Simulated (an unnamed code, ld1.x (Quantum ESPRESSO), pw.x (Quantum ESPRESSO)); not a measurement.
From atom to crystal: TM potential for Hf (Z = 72)

ld1.x (Quantum ESPRESSO) 7.5 input, shortened:

```
&input
   title='Hf', zed=72., rel=1, dft='PBE', iswitch=3,
   config='[Xe] 4f14 5d2 6s1.75 6p0.25'
 /
 &inputp
   pseudotype=2, tm=.true., lloc=1,
   nlcc=.true., rcore=2.16
 /
3
6S  1  0   1.75   0.00  2.45  2.45  0.0
5D  3  2   2.00   0.00  2.10  2.10  0.0
6P  2  1   0.25   0.00  4.05  4.05  0.0
 &test
   configts(1)='5d2 6s1.75 6p0.25'
 /
```

Crystal test: diamond Hf in pw.x 7.5, no spin, 8³ k-points, Fermi–Dirac smearing 0.01 Ry, cutoffs 50/200 Ry. The reference is all-electron LAPW (unnamed code) with the same functional, mesh and smearing; V0 and B0 come from Birch–Murnaghan fits to the pressures at five volumes. Errors are pseudo minus all-electron; Δ is the rms difference of the E(V) curves that follow from these fits, minima aligned, over ±6 % about the mean V0. Mesh and smearing are coarse, so the numbers serve the comparison and aren't converged zero-temperature values; the lattice is a test structure that the element need not adopt.

| V (Å³/atom) | P all-electron (GPa) | P pseudo (GPa) |
| --- | --- | --- |
| 33.483 | 1.58 | 6.11 |
| 34.364 | 0.76 | 4.88 |
| 35.245 | 0.00 | 3.75 |
| 36.126 | -0.71 | 2.72 |
| 37.007 | -1.37 | 1.77 |

All-electron: a0 = 6.558 Å (V0 = 35.25 Å³/atom), B0 = 29.4 GPa.

Pseudopotential: mean pressure error (GPa): +3.79. The pressure does not cross zero within the volumes sampled, so no fit is given. The largest radius (4.05 bohr) exceeds half the bond length (2.68 bohr), so the spheres overlap, which is one possible source of error among others. This is a poor potential for the solid.

Task: At the middle volume, how do free energy and pressure move when the wave cutoff is lowered (ecutrho kept at four times it)?

Result:

```json
{"cutoff (Ry)": "22", "shift of F (meV/atom)": "+142.6", "shift of P (GPa)": "-3.02"}
{"cutoff (Ry)": "30", "shift of F (meV/atom)": "+6.2", "shift of P (GPa)": "-0.16"}
{"cutoff (Ry)": "40", "shift of F (meV/atom)": "+1.4", "shift of P (GPa)": "-0.01"}
```

The run at the middle volume (29 k-points, 8 iterations) took about 9.9 s on one core of a shared host (Neoverse-V2, 192 threads, 742 GiB, load 41).
